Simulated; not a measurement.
## Is this structure of MgInPb₃ stable?

Atoms and cell were relaxed at zero pressure (28.1 % in volume from the start). The relaxed cell:

```
Mg Pb In
1.0
     5.52430    0.00000    0.00000
     0.00000    5.52430    0.00000
     0.00000    0.00000    5.52430
Mg Pb In
1 3 1
Cartesian
  2.7622 2.7622 2.7622
  2.7622 2.7622 0.0000
  0.0000 2.7622 2.7622
  2.7622 0.0000 2.7622
  0.0000 0.0000 0.0000
```

Space group Pm-3m (No. 221); conventional cell a = 5.524 Å, b = 5.524 Å, c = 5.524 Å, α = 90.00°, β = 90.00°, γ = 90.00°.

All energies were calculated with an electronic-structure code (r2SCAN; 500 eV; 7×7×7 Γ-centred mesh; fermi-dirac occupations of width 0.100 eV). Spin: none; no U, no spin-orbit coupling.

Problem. What is its formation energy?

Solution. 0.354 eV an atom at 0 K against the elements' lowest computed crystals and the free molecules of gases, with no empirical correction.

Problem. Does it lie on the convex hull?

Solution. Against the table of rival phases, relaxed alike, its height over the hull falls in the band over 100 meV an atom.

The start was: a known structure type with other elements put in, at an estimated volume. An invented cell need not be a known compound.

Caveats: differences under 20 meV an atom lie within the error of meshes and cutoff; the relaxation keeps the start's symmetry, so a distorted cell may lie lower; no spin-orbit coupling, which can move compounds of heavy elements by tens of meV.

Time and hardware: the run behind this (5 atoms in its input) needed 95 s of wall time on 2 threads of Arm Neoverse V1, with a peak memory of 0.92 GiB. Command: `dft run input.yaml --threads 2 --pin off --max-ram 2560MiB --backend cpu --events-out ev --progress --plain --runs-dir out`. The host was shared with other jobs. The program was a development build.
